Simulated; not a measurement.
## Kick test of a cell of Ta3TiGe8

The cell was found from a structure generator's guess, not taken from experiment.

Theory: DFT PBE, scalar-relativistic, plane waves, PAW. Cutoff 420 eV; k points 8×8×4 on the computed 12-atom cell (Γ-centred); Gaussian smearing, width 0.10 eV; no spin polarisation.

The cell below (12 atoms, space group C222 (No. 21)) is relaxed within its symmetry.

```
Ti Ta Ge
1.0
     2.52925   -4.38537    0.00000
     2.52925    4.38537    0.00000
     0.00000    0.00000    8.88141
Ti Ta Ge
1 3 8
Direct
  0.50000 0.50000 0.00000
  0.00000 0.50000 0.74941
  0.50000 0.00000 0.25059
  0.00000 0.00000 0.50000
  0.83391 0.65928 0.24788
  0.34072 0.16609 0.75212
  0.16609 0.34072 0.24788
  0.65928 0.83391 0.75212
  0.66080 0.33920 0.50000
  0.15902 0.84098 0.00000
  0.33920 0.66080 0.50000
  0.84098 0.15902 0.00000
```

For the test it was strained at random (σ = 1.5 % a component), the atoms were moved at random (σ = 0.10 Å), and all was relaxed again on a coarse 6×6×4 mesh (in the run’s order of axes) with 0.20 eV smearing, with no symmetry imposed.

Spin–orbit coupling, which can matter for Ta, is left out.

Question: Is the structure stable against such a distortion?

Answer: It returns, within 1 meV/atom of the unmoved cell on that mesh and with the same symmetry when read at 0.1 Å. No instability shows in this cell; modes of other wave vectors, which need another repeat, aren't tested.

Wall-clock times with 12 atoms in the input, where recorded: PBE single point, 20 s; PBE cell relaxation (2 runs), 4.5 to 6.2 min each. They ran on 4 threads of Intel Xeon at 2.7 GHz. Launch command: `dft run input.yaml --threads 4 --pin off --max-ram 8192MiB --backend cpu --events-out ev --progress --plain --runs-dir out`. Each time covers all that its run computed. The hosts were shared, and the program was a development build.
